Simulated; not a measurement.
# Polymorphs of Hf3Si2O

Computed with DFT PBE, scalar-relativistic, plane waves, PAW. All cells share a 420 eV cutoff and Γ-centred k meshes spaced at most about 0.3 Å⁻¹ (about 0.25 or finer for metals, 2π included). No spin polarisation.

Energies over the elements count from the elements' standard structures at the same level (O₂ as a molecule), with no fitted energy shifts.

All energies are static (0 K, no zero-point motion). Only the structures computed here compete, so a lower one can exist. These runs have no spin–orbit coupling, which can matter for Hf.

Invented guesses were relaxed alike, and ends that match in structure were merged. ΔE counts from the first row. Coordination counts Hf or Si atoms around O (for each partner element, those within 1.25 times its shortest distance or 1.15 times the sum of covalent radii, where it is the nearest in units of that sum or under 1.3; the shortest distance is added where it exceeds 1.18 times the sum of covalent radii). The ends were matched against large subsets of the Crystallography Open Database and the Materials Project, so a missing match doesn't prove that a structure is unreported.

| # | reached from | type and space group | atoms | Å³/atom | coordination | ΔE (meV/atom) | gap on mesh (eV) | in databases |
| --- | --- | --- | --- | --- | --- | --- | --- | --- |
| 1 | Ba2H3I type (P-3m1) | P-3m1 (No. 164) | 6 | 16.8 | O 6 | 0 | 0.00 | no match |
| 2 | Er2AlFe3 type (R-3m) | R-3m (No. 166) | 6 | 16.2 | O 6 | 104 | 0.00 | no match |
| 3 | CeGa2Ni3 type (Cmmm) | Cmmm (No. 65) | 6 | 21.2 | O 2 | 224 | 0.00 | no match |
| 4 | Sr2Al3Ge type (P-6m2) | P-6m2 (No. 187) | 6 | 16.6 | O 5 | 722 | 0.00 | no match |
| 5 | PrCo3Ni2 type (P6/mmm) | P6/mmm (No. 191) | 6 | 22.3 | O 12 from 3.7 Å | 1327 | 0.00 | no match |

The lowest: Space group P-3m1 (No. 164), trigonal, a = 3.625 Å, c = 8.856 Å. Hf on a site of symmetry 3m has 3 O at 2.41 Å, 3 Si at 2.65 Å and 3 Hf at 3.18 Å; Hf on a site of symmetry -3m has 6 Si at 2.64 Å; around Si lie 6 Hf at 2.64–2.65 Å; around O lie 6 Hf at 2.41 Å. Its energy over the elements is −0.95 eV/atom. A negative formation energy is needed for stability but isn't enough: competing phases decide. An observed structure of this formula, if there is one, may be missing.

```cif
data_structure
_symmetry_space_group_name_H-M 'P 1'
_symmetry_Int_Tables_number 1
_cell_length_a 3.6250
_cell_length_b 3.6250
_cell_length_c 8.8559
_cell_angle_alpha 90.000
_cell_angle_beta 90.000
_cell_angle_gamma 120.000
_cell_volume 100.78
loop_
_atom_site_label
_atom_site_type_symbol
_atom_site_fract_x
_atom_site_fract_y
_atom_site_fract_z
_atom_site_occupancy
Hf1 Hf 0.66667 0.33333 0.13520 1
Hf2 Hf 0.33333 0.66667 0.86481 1
Hf3 Hf 0.00000 0.00000 0.50000 1
Si1 Si 0.66667 0.33333 0.68145 1
Si2 Si 0.33333 0.66667 0.31855 1
O1 O 0.00000 0.00000 0.00000 1
```

The second: Space group R-3m (No. 166), trigonal, a = 5.942 Å, c = 9.507 Å. Hf has 2 O at 2.34 Å, 2 Si at 2.68 Å and 4 Hf at 2.97 Å; Si has 1 Si at 2.23 Å and 3 Hf at 2.68 Å; around O lie 6 Hf at 2.34 Å. Counting Hf or Si atoms around O, the first and the second both have O 6. The second holds Si–Si pairs (shortest 2.23 Å); in the first the shortest Si–Si distance is 3.63 Å. Cells relaxed within their symmetry can be saddle points.

```
CELL_PARAMETERS angstrom
2.97123 1.71544 3.16913
-2.97123 1.71544 3.16913
0.00000 -3.43088 3.16913
ATOMIC_POSITIONS crystal
Hf 0.50000 0.00000 0.00000
Hf 0.00000 0.50000 0.00000
Hf 0.00000 0.00000 0.50000
Si 0.61737 0.61737 0.61737
Si 0.38263 0.38263 0.38263
O 0.00000 0.00000 0.00000
```

Some candidate types were left out of the draw beforehand, so a known form may be missing.
